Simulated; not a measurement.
Structures of Cs₃Si: which is lowest?

Plane-wave DFT with scalar-relativistic PAW potentials, cutoff 420 eV, Γ-centred meshes chosen by cell and gap, Gaussian smearing with energies taken to zero width. Every cell was relaxed (cell and atoms) in a run of its own, within the symmetry of its start. Functional: PBE.

Relaxed structures (starts from databases or built by putting these elements on another compound's sites):
A. Fm-3m, 4 atoms in the computed cell, a = 9.242 Å; sites (symmetry × multiplicity) Cs -43m × 8 + m-3m × 4, Si m-3m × 4; start: built
B. Pm-3m, 4 atoms in the computed cell, a = 5.951 Å; sites (symmetry × multiplicity) Cs 4/mm.m × 3, Si m-3m × 1; start: built

Question: Rank them by energy. Could pressure change the order?

Answer:
```tsv
structure	group	E − E(lowest) (meV/atom)	V (Å³/atom)	gap on mesh (eV)
A	Fm-3m	0.0	49.34	0.00
B	Pm-3m	102	52.70	0.00
```

A is lowest, 102 meV/atom under B. The lowest is also the densest of these, so pressure wouldn't bring one of the others in at first order. Other structures may lie lower than all of these, and vibrations aren't counted.

Spin-orbit coupling is left out, which matters for the bands of heavy elements.

Of two timed runs behind this (PBE cell relaxation; inputs of 4 atoms), the shorter took 28 s of wall time and the longer 45 s, on one thread of Arm Neoverse V1. Launch command: `dft run input.yaml --threads 1 --pin off --max-ram 2560MiB --backend cpu --events-out ev --progress --plain --runs-dir out`. The hosts were shared with other jobs. The program was a development build.
